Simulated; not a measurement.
Theory: DFT PBE, scalar-relativistic, plane waves, PAW. All cells share a 420 eV cutoff and Γ-centred k meshes spaced about 0.3 Å⁻¹ or finer (0.25 for metals, 2π included). Collinear spin where magnetic atoms keep a moment.

These are static total energies at zero pressure.

Two relaxed structures of LaNbF2:

1. (no moments) Space group P4/nmm (No. 129), tetragonal, a = 3.690 Å, c = 10.387 Å. La has 8 F at 2.55–2.61 Å, 1 F at 3.66 Å, 4 La at 3.69 Å and 4 Nb at 3.90 Å; around Nb lie 4 Nb at 2.61 Å, 4 Nb at 3.69 Å, 4 F at 3.77 Å and 4 La at 3.90 Å; F on a site of symmetry -4m2 is surrounded by 4 La at 2.55 Å and 8 F at 2.61–2.65 Å; around F on a site of symmetry 4mm lie 4 La at 2.61 Å and 4 F at 2.65 Å.

2. (ferromagnetic moments up to 1.0 μB) Space group R-3m (No. 166), trigonal, a = 4.103 Å, c = 16.662 Å. Around La lie 6 F at 2.44 Å and 6 Nb at 3.65 Å; Nb is surrounded by 2 F at 2.19 Å and 6 La at 3.65 Å; F has 1 Nb at 2.19 Å, 3 La at 2.44 Å and 3 F at 2.64 Å.

**Question.** Which is lower in energy, and by how much?

**Answer.** Cell 1 is lower, by 0.44 eV/atom. Cell 1 has space group P4/nmm (No. 129), 17.7 Å³/atom and no gap on its mesh; cell 2 has space group R-3m (No. 166), 20.2 Å³/atom and no gap. Counting F atoms around La and Nb (those within 1.25 times the shortest such distance or 1.15 times the sum of covalent radii; the shortest distance is added where it exceeds 1.18 times the sum of covalent radii), cell 1 has La 8, Nb 4 from 3.8 Å and cell 2 has La 6, Nb 2. Their magnetic states differ too. The denser one is the lower, and pressure would at first widen the difference. Both come from trial cells of a structure search, whose lowest cell (P4/nmm, 16.4 Å³/atom) lies 221 meV/atom below the lower of the two.

A magnetic state wasn't ruled out in cells without spin, among them P4/nmm. Another magnetic order may lie lower. With atoms moved at random, cell 1 (by 221 meV/atom) fell into a lower structure. Cell 2 had no clear such test and can be a saddle point. Some candidate types were left out of the draw beforehand, so a known form may be missing.

Wall-clock times, where recorded: PBE cell relaxation (3 runs, 4 to 8 atoms), 76 s to 3.9 min each on one thread; PBE phonon run, 6.8 min on 3 threads. They ran on Intel Xeon 6975P-C (Granite Rapids). Launch command of the longest: `dft run input.yaml --threads 3 --pin off --max-ram 7680MiB --backend cpu --events-out ev --progress --plain --runs-dir out`. This isn't a like-for-like benchmark. The hosts were shared, and the program was a development build.
